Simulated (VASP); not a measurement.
# HPb (chair sheet) in VASP: single point with PBEsol

Aim: the single point of HPb (chair sheet) with PBEsol.

Everything below comes from runs of VASP 6.6.1. Logs are shortened: lines on timing, memory, paths and dates and some standing lists are left out, and cuts for length are marked.

## Step 1: Starting point

The cell holds a slab with vacuum, 4 atoms: a = 4.912 Å, b = 4.912 Å, c = 20.422 Å, α = 90.00°, β = 90.00°, γ = 120.00°.

## Step 2: Single point, PBEsol

Input file INCAR:

```
PREC = Accurate ; ENCUT = 520
EDIFF = 1E-6 ; ISMEAR = -1
SIGMA = 0.05 ; LREAL = False
LASPH = True ; NELM = 100
ALGO = Fast ; ISIF = 2
LWAVE = False ; LCHARG = False
LDIPOL = True ; IDIPOL = 3
DIPOL = 0.5 0.5 0.500 ; GGA = PS
NBANDS = 23
```

Input file KPOINTS:

```
regular mesh
0
Gamma
  12 12 1
```

Input file POSCAR:

```
HPb
1.0
    4.9118194290      0.0000000000      0.0000000000
   -2.4559097145      4.2537604043      0.0000000000
    0.0000000000      0.0000000000     20.4218000000
Pb H
2 2
Direct
    0.3333333333      0.6666666667      0.4799438513
    0.6666666667      0.3333333333      0.5200561487
    0.3333333333      0.6666666667      0.3917391839
    0.6666666667      0.3333333333      0.6082608161
```

Potentials or basis: VASP PAW PBE potentials, release 64 (Pb_d, H).

Command:

```bash
> cat potpaw_PBE.64/Pb_d/POTCAR potpaw_PBE.64/H/POTCAR > POTCAR
> mpirun -np 1 vasp_std > vasp.out
```

OUTCAR:

```text
PREC = Accurate
   ENCUT = 520
   EDIFF = 1E-6
   ISMEAR = -1
   LREAL = False
   LASPH = True
   NELM = 100
   ISIF = 2
   GGA = PS

 ion  position               nearest neighbor table
   1  0.333  0.667  0.480-   3 1.80   2 2.95   2 2.95   2 2.95
   2  0.667  0.333  0.520-   4 1.80   1 2.95   1 2.95   1 2.95
   3  0.333  0.667  0.392-   1 1.80
   4  0.667  0.333  0.608-   2 1.80

  LATTYP: Found a hexagonal cell.
 ALAT       =     4.9118194290
 C/A-ratio  =     4.1576854148

  Lattice vectors:

 A1 = (   4.9118194290,   0.0000000000,   0.0000000000)
 A2 = (  -2.4559097145,   4.2537604043,   0.0000000000)
 A3 = (   0.0000000000,   0.0000000000,  20.4218000000)

Analysis of symmetry for initial positions (statically):
=====================================================================
 Subroutine PRICEL returns:
 Original cell was already a primitive cell.

 Routine SETGRP: Setting up the symmetry group for a
 hexagonal supercell.

 Subroutine GETGRP returns: Found 12 space group operations
 (whereof 12 operations were pure point group operations)
 out of a pool of 24 trial point group operations.

The static configuration has the point symmetry D_3d.

Analysis of symmetry for dynamics (positions and initial velocities):
=====================================================================
 Subroutine PRICEL returns:
 Original cell was already a primitive cell.

 Routine SETGRP: Setting up the symmetry group for a
 hexagonal supercell.

 Subroutine GETGRP returns: Found 12 space group operations
 (whereof 12 operations were pure point group operations)
 out of a pool of 24 trial point group operations.

The dynamic configuration has the point symmetry D_3d.

 Subroutine INISYM returns: Found 12 space group operations
 (whereof 12 operations are pure point group operations),
 and found     1 'primitive' translations

----------------------------------------------------------------------------------------

                                     Primitive cell

  volume of cell :     426.6870

  direct lattice vectors                    reciprocal lattice vectors
     4.911819429  0.000000000  0.000000000     0.203590546  0.117543057  0.000000000
    -2.455909715  4.253760404  0.000000000     0.000000000  0.235086113  0.000000000
     0.000000000  0.000000000 20.421800000     0.000000000  0.000000000  0.048967280

  length of vectors
     4.911819429  4.911819429 20.421800000     0.235086113  0.235086113  0.048967280

  position of ions in fractional coordinates (direct lattice)
     0.333333333  0.666666667  0.479943851
     0.666666667  0.333333333  0.520056149
     0.333333333  0.666666667  0.391739184
     0.666666667  0.333333333  0.608260816

  ion indices of the primitive-cell ions
   primitive index   ion index
                 1           1
                 2           2
                 3           3
                 4           4

----------------------------------------------------------------------------------------

 KPOINTS: regular mesh

Automatic generation of k-mesh.
 Grid dimensions read from file:
 generate k-points for:   12   12    1

 Generating k-lattice:

  Cartesian coordinates                     Fractional coordinates (reciprocal lattice)
     0.016965879  0.009795255  0.000000000     0.083333333  0.000000000  0.000000000
     0.000000000  0.019590509  0.000000000     0.000000000  0.083333333  0.000000000
     0.000000000  0.000000000  0.048967280     0.000000000  0.000000000  1.000000000

  Length of vectors
     0.019590509  0.019590509  0.048967280

  Shift w.r.t. Gamma in fractional coordinates (k-lattice)
     0.000000000  0.000000000  0.000000000

 Subroutine IBZKPT returns following result:
 ===========================================

 Found     19 irreducible k-points:

 Following reciprocal coordinates:
            Coordinates               Weight
  0.000000  0.000000  0.000000      1.000000
  0.083333 -0.000000  0.000000      6.000000
  0.166667 -0.000000  0.000000      6.000000
  0.250000 -0.000000  0.000000      6.000000
  0.333333 -0.000000  0.000000      6.000000
  0.416667  0.000000  0.000000      6.000000
[... 11 lines left out ...]
  0.333333  0.250000  0.000000     12.000000
  0.333333  0.333333  0.000000      2.000000
   k-points           NKPTS =     19   k-points in BZ     NKDIM =     19   number of bands    NBANDS=     23
   number of dos      NEDOS =    301   number of ions     NIONS =      4
   total plane-waves  NPLWV = 256000
   dimension x,y,z NGX =    40 NGY =   40 NGZ =  160
   dimension x,y,z NGXF=    80 NGYF=   80 NGZF=  320
   ions per type =               2   2
   NGX,Y,Z   is equivalent  to a cutoff of  13.54, 13.54, 13.02 a.u.
   NGXF,Y,Z  is equivalent  to a cutoff of  27.08, 27.08, 26.05 a.u.
 SYSTEM =  unknown system
   PREC   = accura    normal or accurate (medium, high low for compatibility)
   ISTART =      0    job   : 0-new  1-cont  2-samecut
   ICHARG =      2    charge: 1-file 2-atom 10-const
   ISPIN  =      1    spin polarized calculation?
   LNONCOLLINEAR =      F non collinear calculations
   LSORBIT =      F    spin-orbit coupling
   LASPH  =      T    aspherical Exc in radial PAW
   ENCUT  =  520.0 eV  38.22 Ry    6.18 a.u.   9.13  9.13 37.97*2*pi/ulx,y,z
   NELM   =    100;   NELMIN=  2; NELMDL= -5     # of ELM steps
   EDIFF  = 0.1E-05   stopping-criterion for ELM
   LREAL  =      F    real-space projection
   EDIFFG = 0.1E-04   stopping-criterion for IOM
   NSW    =      0    number of steps for IOM
   IBRION =     -1    ionic relax: 0-MD 1-quasi-New 2-CG
   NFREE  =      0    steps in history (QN), initial steepest desc. (CG)
   ISIF   =      2    stress and relaxation
   ISYM   =      2    0-nonsym 1-usesym 2-fastsym
   POTIM  = 0.5000    time-step for ionic-motion
   TEBEG  =    0.0;   TEEND  =   0.0 temperature during run
   PSTRESS=    0.0 pullay stress
   NELECT =      30.0000    total number of electrons
   NUPDOWN=      -1.0000    fix difference up-down
   EMIN   =  10.00;   EMAX   =-10.00  energy-range for DOS
   EFERMI =   0.00;   METHOD = LEGACY
   ISMEAR =    -1;   SIGMA  =   0.05  broadening in eV -4-tet -1-fermi 0-gaus
   EFERMI_NEDOS =   21; number of points for ismear=-14 and -15
   IALGO  =     68    algorithm
   IMIX   =      4    mixing-type and parameters
     AMIX     =   0.40;   BMIX     =  1.00
     AMIX_MAG =   1.60;   BMIX_MAG =  1.00
  volume/ion in A,a.u.               =     106.67       719.86
  Fermi-wavevector in a.u.,A,eV,Ry     =   0.675687  1.276863  6.211776  0.456553
  Thomas-Fermi vector in A             =   1.752777
   LORBIT       =      0    0 simple, 1 ext, 2 COOP (PROOUT), +10 PAW based schemes
   GGA     = PS    functional components
   LHFCALC =     F    Hartree Fock is set to
   AEXX    =    0.0000 exact exchange contribution
   IVDW    =     0    specifies the selected vdW correction
   LEPSILON=     F    determine dielectric tensor
   LRPA    =     F    only Hartree local field effects (RPA)
 non-spin polarized calculation
 RMM-DIIS sequential band-by-band and
  energy-cutoff  :      520.00
  volume of cell :      426.69
 maximum number of plane-waves:     11526
 NGX is ok and might be reduce to    40
   NGX = 19   NGY = 19   NGZ = 75

 number of electron      30.0000003 magnetization

 dipolmoment           0.000000      0.000000     -0.000000 electrons x Angstroem

 Free energy of the ion-electron system (eV)
  ---------------------------------------------------
  ext. energy  EPLUGINS =         0.00000000
  ---------------------------------------------------
  free energy    TOTEN  =       -12.55146932 eV

  energy without entropy =      -12.54969179  energy(sigma->0) =      -12.55058055

 E-fermi :  -3.1109     XC(G=0):  -2.3847

 val. band max:       -3.1411265452   @ k =   0.0000   0.0000   0.0000
 cond. band min:      -2.7668051316   @ k =   0.0833  -0.0000   0.0000
 fundamental gap:      0.3743214135
 Fermi energy:        -3.1109078376

 k-point     1 :       0.0000    0.0000    0.0000
  band No.  band energies     occupation
      1     -19.9794      2.00000
      2     -19.9794      2.00000
      3     -19.8286      2.00000
      4     -19.8286      2.00000
      5     -19.8226      2.00000
      6     -19.6705      2.00000
[... 15 lines left out ...]
     22       1.8937      0.00000
     23       2.6740      0.00000

 k-point     2 :       0.0833   -0.0000    0.0000
  band No.  band energies     occupation
      1     -19.9890      2.00000
      2     -19.9866      2.00000
      3     -19.8317      2.00000
      4     -19.8161      2.00000
      5     -19.8138      2.00000
      6     -19.6673      2.00000
[... 15 lines left out ...]
     22       1.9941      0.00000
     23       2.8815      0.00000

 k-point     3 :       0.1667   -0.0000    0.0000
  band No.  band energies     occupation
      1     -20.0096      2.00000
      2     -20.0013      2.00000
      3     -19.8450      2.00000
      4     -19.7921      2.00000
      5     -19.7879      2.00000
      6     -19.6564      2.00000
[... 15 lines left out ...]
     22       2.1855      0.00000
     23       3.1324      0.00000

 k-point     4 :       0.2500   -0.0000    0.0000
  band No.  band energies     occupation
      1     -20.0307      2.00000
      2     -20.0140      2.00000
      3     -19.8645      2.00000
      4     -19.7749      2.00000
      5     -19.7575      2.00000
      6     -19.6351      2.00000
[... 15 lines left out ...]
     22       2.4171      0.00000
     23       3.1071      0.00000

 k-point     5 :       0.3333   -0.0000    0.0000
  band No.  band energies     occupation
      1     -20.0471      2.00000
      2     -20.0207      2.00000
      3     -19.8861      2.00000
      4     -19.7688      2.00000
      5     -19.7332      2.00000
      6     -19.6056      2.00000
[... 15 lines left out ...]
     22       2.7827      0.00000
     23       3.2474      0.00000

 k-point     6 :       0.4167    0.0000    0.0000
  band No.  band energies     occupation
      1     -20.0573      2.00000
      2     -20.0220      2.00000
      3     -19.9041      2.00000
      4     -19.7688      2.00000
      5     -19.7188      2.00000
      6     -19.5805      2.00000
[... 15 lines left out ...]
     22       3.2511      0.00000
     23       3.7096      0.00000

 k-point     7 :       0.5000   -0.0000    0.0000
  band No.  band energies     occupation
      1     -20.0608      2.00000
      2     -20.0215      2.00000
      3     -19.9113      2.00000
      4     -19.7695      2.00000
      5     -19.7143      2.00000
      6     -19.5714      2.00000
[... 223 lines left out ...]
     22       3.2171      0.00000
     23       3.6270      0.00000

 k-point    16 :       0.4167    0.1667    0.0000
  band No.  band energies     occupation
      1     -20.1017      2.00000
      2     -19.9761      2.00000
      3     -19.9167      2.00000
      4     -19.7410      2.00000
      5     -19.7068      2.00000
      6     -19.6100      2.00000
[... 15 lines left out ...]
     22       3.5444      0.00000
     23       3.6107      0.00000

 k-point    17 :       0.2500    0.2500    0.0000
  band No.  band energies     occupation
      1     -20.1033      2.00000
      2     -19.9737      2.00000
      3     -19.9082      2.00000
      4     -19.7344      2.00000
      5     -19.6870      2.00000
      6     -19.6568      2.00000
[... 15 lines left out ...]
     22       3.1332      0.00000
     23       3.5961      0.00000

 k-point    18 :       0.3333    0.2500    0.0000
  band No.  band energies     occupation
      1     -20.1157      2.00000
      2     -19.9575      2.00000
      3     -19.9219      2.00000
      4     -19.7168      2.00000
      5     -19.6917      2.00000
      6     -19.6512      2.00000
[... 15 lines left out ...]
     22       3.3544      0.00000
     23       3.8206      0.00000

 k-point    19 :       0.3333    0.3333    0.0000
  band No.  band energies     occupation
      1     -20.1227      2.00000
      2     -19.9375      2.00000
      3     -19.9375      2.00000
      4     -19.6861      2.00000
      5     -19.6840      2.00000
      6     -19.6840      2.00000
[... 15 lines left out ...]
     22       3.6096      0.00000
     23       3.6096      0.00000

------------------------ aborting loop because EDIFF is reached ----------------------------------------

 vacuum level on the upper side and lower side of the slab       (xc-potential included)        -0.184        -0.184

  FORCE on cell =-STRESS in cart. coord.  units (eV):
  Direction    XX          YY          ZZ          XY          YZ          ZX
  --------------------------------------------------------------------------------------
  -------------------------------------------------------------------------------------
  Total       -0.0409788     -0.0409788     -0.0991440     -0.0000000     -0.0000000      0.0000000
  in kB       -0.1538722     -0.1538722     -0.3722780     -0.0000000     -0.0000000      0.0000000
  external PRESSURE =      -0.2266741 kB  Pullay stress =       0.0000000 kB

 VOLUME and BASIS-vectors are now :
 -----------------------------------------------------------------------------
  energy-cutoff  :      520.00
  volume of cell :      426.69
      direct lattice vectors                 reciprocal lattice vectors
     4.911819429  0.000000000  0.000000000     0.203590546  0.117543057  0.000000000
    -2.455909715  4.253760404  0.000000000     0.000000000  0.235086113  0.000000000
     0.000000000  0.000000000 20.421800000     0.000000000  0.000000000  0.048967280

 POSITION                                       TOTAL-FORCE (eV/Angst)
 -----------------------------------------------------------------------------------
     -0.00000      2.83584      9.80132        -0.000000     -0.000000     -0.012080
      2.45591      1.41792     10.62048        -0.000000      0.000000      0.012080
     -0.00000      2.83584      8.00002         0.000000      0.000000      0.012804
      2.45591      1.41792     12.42178         0.000000     -0.000000     -0.012804
 -----------------------------------------------------------------------------------
    total drift:                               -0.000000     -0.000000     -0.000000

  FREE ENERGIE OF THE ION-ELECTRON SYSTEM (eV)
  ---------------------------------------------------
  free  energy   TOTEN  =       -12.5514693180 eV

  energy  without entropy=      -12.5496917900  energy(sigma->0) =      -12.55058055

 vacuum level on the upper side and lower side of the slab         1.655         1.655
```

Wall time 4.9 min (1 thread of Intel Xeon Platinum 8559C (Emerald Rapids), shared host); peak memory 0.63 GiB.

Results:

```
Free energy            : -12.5515 eV
Largest force          : 0.013 eV/Å
Band gap on the k mesh : none (metal or under the smearing width)
```

Forces in eV/Å, atoms in the order of the input:
```
Pb   0.000  0.000 -0.012
Pb   0.000  0.000  0.012
H    0.000  0.000  0.013
H    0.000  0.000 -0.013
```

Levels at points of the mesh, in eV from the Fermi level:
```csv
k point,band 11,band 12,band 13,band 14,band 15,band 16,band 17,band 18,band 19,band 20
"(0.00, 0.00, 0.00)",-10.47,-6.29,-1.99,-1.20,-0.03,-0.03,3.39,3.39,3.43,4.11
"(0.50, 0.00, 0.00)",-9.20,-7.90,-2.83,-2.30,-1.22,0.83,3.30,4.01,5.47,5.81
```

Caveat: the PAW data sets were made with another functional, which shifts forces and pressure a little. Spin-orbit coupling is left out, which matters for the levels of Pb.
